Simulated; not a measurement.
ZrTi5C6: balancing the decomposition

Computed with DFT PBE, scalar-relativistic, plane waves, PAW. Settings: cutoff 420 eV, Γ-centred meshes spaced at most about 0.3 Å⁻¹, and about 0.25 Å⁻¹ or finer for metals (2π included), Gaussian smearing. No spin polarisation.

Energies over the elements count from the elements' standard structures at the same level, with no fitted energy shifts.

All energies are static (0 K, no zero-point motion). The reference form of C is held partly by dispersion forces, which this level lacks.

A trial structure of ZrTi5C6 (reached from: Zr and Ti ordered on rock salt sites; relaxed: space group P4/mmm (No. 123), a = 3.124 Å, c = 13.180 Å) has a formation energy of -0.784 eV/atom. At its composition the lowest mixture among the elements and 10 reference phases computed alike (others may be missing) consists of these:

```csv
phase,source,ΔE_f (eV/atom)
TiC (Fm-3m),textbook type,-0.831
ZrC (Fm-3m),textbook type,-0.858
```

Question: Write the balanced decomposition and find its energy per atom, per formula unit and per mole of formula units.

Answer: Balancing Zr, Ti and C gives ZrTi5C6 → 5 TiC + ZrC. The left side holds 12 atoms, and the products take 10/12 (TiC) and 2/12 (ZrC) of them. The mixture therefore lies at 10/12 × (-0.831) + 2/12 × (-0.858) = -0.836 eV/atom. The reaction energy is -0.836 − (-0.784) = -0.052 eV/atom. Times 12 atoms that is -0.624 eV per ZrTi5C6, and times 96.485 it is -60 kJ per mole of ZrTi5C6. Decomposition is downhill, so the trial structure is unstable against this mixture.
